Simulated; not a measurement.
## Calculated with an electronic-structure code: Sn3Pd, molecular dynamics

The input file (plane waves):

```yaml
crystal:
  lattice:
    - [6.3148496, -0.042964, -0.035812]
    - [-0.0214816, 3.1399352, 0.0348976]
    - [-0.0179064, 0.0348976, 3.1340688]
  atoms:
    - { symbol: Pd, position: [0.008392, 0.01121, 0.984155] }
    - { symbol: Pd, position: [0.511336, 0.005863, 0.98131] }
    - { symbol: Sn, position: [0.986861, 0.496064, 0.491764] }
    - { symbol: Sn, position: [0.487288, 0.494114, 0.51059] }
    - { symbol: Sn, position: [0.247222, 0.00318, 0.492735] }
    - { symbol: Sn, position: [0.7374, 0.981642, 0.50309] }
    - { symbol: Sn, position: [0.243372, 0.50828, 0.988369] }
    - { symbol: Sn, position: [0.758313, 0.500385, 0.00699] }
kpoints:
  mp_grid: { grid: [2, 4, 4] }
magnetization:
  spin_polarized: false
scf:
  occupations: { method: cold, width: 0.15 }
  max_iter: 60
hamiltonian:
  pseudopotentials: { kind: paw }
  xc: pbe
basis:
  ecutwfc: 420
md:
  timestep: 1.5
  n_steps: 8
  ensemble: npt_langevin
  temperature: 300.0
  initial_velocities: maxwell_boltzmann
  seed: 991170
  pressure: 0.0
```

Run with:

```bash
dft run input.yaml --threads 2 --pin off --max-ram 2560MiB --backend cpu --events-out ev --progress --plain --runs-dir out
```

Origin of the cell: a strained cell with displaced atoms, so it need not be a known compound.

Output (shortened):

```
Warning: md: disabling space-group detection — thermal motion breaks the input geometry's symmetry, so no spatial operation reduces the k-mesh or symmetrises the density; time reversal is kep […]
Warning: md.ensemble: scf.convergence.dr2_threshold = 1e-7 eV (the SCF's general default) is looser than the 4e-8 eV advised for a trajectory that moves its cell on the stress, at its frictio […]
Pseudopotentials: kind: paw
Pseudopotential: Pd, paw, valence charge 18, recommended cutoff 420 eV (normal), Pd.paw
Pseudopotential: Sn, paw, valence charge 14, recommended cutoff 420 eV (normal), Sn.paw
Functional definition: PBE
  exchange = pbe_x(kappa = kappa, mu = beta*pi^2/3)
  correlation = pbe_c(beta = beta)
Crystal: 8 atoms, lattice volume = 62.130 Å³
Basis set: ecut = 420 eV (smoothed over ±3.0 %; plane waves to 437.0 eV, density to 1747.9 eV), 1281 PW (Γ), exchange–correlation on 90×48×48 points (8 copies of the dense FFT grid, shifted against one another)
Bands: 72, of which v1, the nominal top of the filled ones, is band 60 counted from 1 (59 counted from 0)
Symmetry: 1 space group operations
[… 5 lines left out …]
Initial density: superposition of atomic densities (neutral atoms: chi_scale 0, normalization atom), corrected by the library's trained network
Functional: x = pbe(κ = 0.804, μ = 0.219515), c = pbe(β = 0.066725)
SCF iter   1: F=—  HF=-49940.788529 eV  Δρ=9.29e-2  dr2=4.07e0  defer=20
SCF iter   2: F=—  HF=-49939.846283 eV  S|Δr|=    0.00e0  Δρ=4.44e-2  dr2=7.34e-1  defer=110
SCF iter   3: F=—  HF=-49939.740763 eV  S|Δr|=    0.00e0  Δρ=1.16e-2  dr2=4.72e-2  defer=110
SCF iter   4: F=—  HF=-49939.723187 eV  S|Δr|=    0.00e0  Δρ=1.87e-3  dr2=1.74e-3  defer=105
SCF iter   5: F=—  HF=-49939.723326 eV  S|Δr|=    0.00e0  Δρ=5.19e-4  dr2=1.57e-4  defer=105
SCF iter   6: F=—  HF=-49939.723339 eV  S|Δr|=    0.00e0  Δρ=1.03e-4  dr2=7.44e-6  defer=105
SCF iter   7: F=—  HF=-49939.723358 eV  S|Δr|=    0.00e0  Δρ=2.73e-5  dr2=2.05e-7  defer=105
SCF iter   8: F=-49939.723359 eV  HF=-49939.723359 eV  S|Δr|=    0.00e0  Δρ=9.20e-6  dr2=5.11e-8
md step     0: t =     0.00 fs  T =   262.5 K  F+E_penalty+E_count = -49939.723359 eV  E_kin = 0.271446 eV  conserved = -49939.558662 eV  P_inst = 1109.1025 GPa  V = 62.1305 Å³  selection 1  (8 SCF iters)
md step     1: t =     1.50 fs  T =   302.1 K  F+E_penalty+E_count = -49953.466409 eV  E_kin = 0.312388 eV  conserved = -49940.053041 eV  P_inst = 995.1171 GPa  V = 64.2231 Å³  selection 1  (7 SCF iters)
md step     2: t =     3.00 fs  T =   360.8 K  F+E_penalty+E_count = -49987.219044 eV  E_kin = 0.373128 eV  conserved = -49941.025891 eV  P_inst = 725.9883 GPa  V = 70.5625 Å³  selection 2  (9 SCF iters)
md step     3: t =     4.50 fs  T =   335.3 K  F+E_penalty+E_count = -50025.538770 eV  E_kin = 0.346693 eV  conserved = -49941.673515 eV  P_inst = 441.0549 GPa  V = 81.3317 Å³  selection 3  (10 SCF iters)
md step     4: t =     6.00 fs  T =   346.4 K  F+E_penalty+E_count = -50056.679189 eV  E_kin = 0.358257 eV  conserved = -49941.760508 eV  P_inst = 229.1094 GPa  V = 96.8285 Å³  selection 4  (11 SCF iters)
md step     5: t =     7.50 fs  T =   306.0 K  F+E_penalty+E_count = -50076.797221 eV  E_kin = 0.316462 eV  conserved = -49941.531529 eV  P_inst = 102.1313 GPa  V = 117.4338 Å³  selection 5  (10 SCF iters)
md step     6: t =     9.00 fs  T =   299.0 K  F+E_penalty+E_count = -50087.201962 eV  E_kin = 0.309209 eV  conserved = -49941.233428 eV  P_inst = 36.0582 GPa  V = 143.6256 Å³  selection 6  (10 SCF iters)
md step     7: t =    10.50 fs  T =   244.2 K  F+E_penalty+E_count = -50090.837963 eV  E_kin = 0.252544 eV  conserved = -49940.999608 eV  P_inst = 5.5570 GPa  V = 175.9467 Å³  selection 7  (11 SCF iters)
md step     8: t =    12.00 fs  T =   230.9 K  F+E_penalty+E_count = -50090.477914 eV  E_kin = 0.238789 eV  conserved = -49940.827718 eV  P_inst = -5.8032 GPa  V = 214.9758 Å³  selection 8  (11 SCF iters)
SCF 10 converged in 2 iterations: F = -50090.477924 eV  dr2 = 2.07e-8
SCF converged after 2 iterations
Stability not checked: this state was not tested for a lower state beside it, because cold or Methfessel-Paxton smearing, or corrected tetrahedra, fill the levels in a way that the test cannot read (fill_not_monotonic; […]
Free energy (F): -50090.477924 eV
[… 30 lines left out …]
  max |Σ_I F_I| component: 7.12e-6 eV/Å
--- Stress (GPa, compression-positive) ---
       -5.928315       0.116960       0.056777
        0.116960      -6.010939      -0.052873
        0.056777      -0.052873      -5.827126
  P = ⅓ Tr σ = -5.9221 GPa (-59.221 kbar)
--- MD trajectory: 8 steps, t = 0.0 → 12.0 fs ---
  final state: T = 230.9 K   F+E_penalty+E_count = -50090.477914 eV   E_kin = 0.238789 eV
  conserved energy: peak-to-peak 4.944e-1 eV (6.180e-2 eV/atom) at the most on one of 8 selections of grids, which stood over 1.5 fs
  mean static stress (GPa): xx 402.0938  yy 402.5743  zz 407.0400  yz -8.0835  xz 3.2663  xy 3.0112
  the result is of one more SCF, on plane waves selected at the last cell: its energy does not rank with the rows'
```

The run converged.

The input was spoiled on purpose: a lattice far too small.

The run took 2.2 min on 2 threads of Arm Neoverse V1, with other jobs on the host, peak memory 0.62 GiB, from the program's own first density.
